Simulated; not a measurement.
**Stability of a relaxed cell of ZrB**

Atoms and cell were relaxed at zero pressure (15.7 % in volume from the start). The relaxed cell:

```
Zr B
1.0
     0.00000    2.45598    2.45598
     2.45598    0.00000    2.45598
     2.45598    2.45598    0.00000
Zr B
1 1
Direct
  0.00000 0.00000 0.00000
  0.50000 0.50000 0.50000
```

Space group Fm-3m (No. 225); conventional cell a = 4.912 Å, b = 4.912 Å, c = 4.912 Å, α = 90.00°, β = 90.00°, γ = 90.00°.

All energies were calculated with an electronic-structure code (r2SCAN; 500 eV; 12×12×12 Γ-centred mesh; fermi-dirac occupations of width 0.100 eV). Spin: none; no U, no spin-orbit coupling.

Question: Where does it lie against the elements?

Answer: -0.445 eV an atom at 0 K against the elements' lowest computed crystals and the free molecules of gases, with no empirical correction.

Question: Is it stable against splitting into other phases?

Answer: Among the phases that we computed and relaxed alike, the lowest mixture with other formulas is 25 % Zr + 75 % ZrB2 (shares of atoms). The cell lies 356 meV an atom above it, so it would gain by splitting into them.

The start was: a known structure type with other elements put in, at an estimated volume. An invented cell need not be a known compound.

Caveats: differences under 20 meV an atom lie within the error of meshes and cutoff; the relaxation keeps the start's symmetry, so a distorted cell may lie lower.

Time and hardware: the run behind this (2 atoms in its input) needed 15 s of wall time on 2 threads of Arm Neoverse V1. The command was `dft run input.yaml --threads 2 --pin off --max-ram 3584MiB --backend cpu --events-out ev --progress --plain --runs-dir out`. The host was shared with other jobs. The program was a development build.
